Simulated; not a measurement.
Level of theory: DFT PBE, scalar-relativistic, plane waves, PAW. Cutoff 420 eV, Γ-centred 12×12×6 mesh (6-atom cell), Gaussian smearing of 0.10 eV, no spin polarisation.

Formation energies are uncorrected and count from the elements' standard states at the same level.

Task: Give a relaxed trial structure of a trigonal metal that holds Si and 1 more element, with a formation energy near −0.07 eV/atom and a density near 9.26 g/cm³, in a cell of 6 atoms. Its symmetry should be P-3m1 (No. 164).

Result: SiMo₅, space group P-3m1 (No. 164). Si has 8 Mo at 2.68–2.71 Å and 6 Mo at 3.10 Å; Mo on a site of symmetry 3m is surrounded by 5 Mo at 2.67–2.70 Å, 3 Si at 2.71 Å and 6 Mo at 3.11–3.13 Å; around Mo on a second site of symmetry 3m lie 8 Mo at 2.67–2.72 Å, 3 Si at 3.10 Å and 3 Mo at 3.15 Å; Mo on a site of symmetry -3m is surrounded by 2 Si at 2.68 Å, 6 Mo at 2.72 Å and 6 Mo at 3.11 Å.

```
Si Mo
1.0
     4.42662    0.00000    0.00000
    -2.21331    3.83356    0.00000
     0.00000    0.00000    5.36594
Si Mo
1 5
Direct
  0.00000 0.00000 0.00000
  0.66667 0.33333 0.83102
  0.33333 0.66667 0.67147
  0.33333 0.66667 0.16898
  0.66667 0.33333 0.32853
  0.00000 0.00000 0.50000
```

The volume per atom is 15.18 Å³, the density is 9.26 g/cm³ and the energy over the elements is −0.07 eV/atom. The gap on the 12×12×6 mesh of the 6-atom cell is 0 eV (a metal).

The structure comes from a proposed guess, relaxed at this level; another structure or a mixture of phases may lie lower. The answer needn't be unique; the calculation gave this one.

A later test with randomly moved atoms came back to the same energy, though modes that don't fit the test's cell weren't probed.

Wall-clock times with 6 atoms in the input, where recorded: PBE single point, 24 s; PBE cell relaxation (2 runs), 15 s to 2.4 min each. They ran on one thread of Intel Xeon at 2.7 GHz. Launch command: `dft run input.yaml --threads 1 --pin off --max-ram 2560MiB --backend cpu --events-out ev --progress --plain --runs-dir out`. Each time covers all that its run computed. The hosts were shared, and the program was a development build.
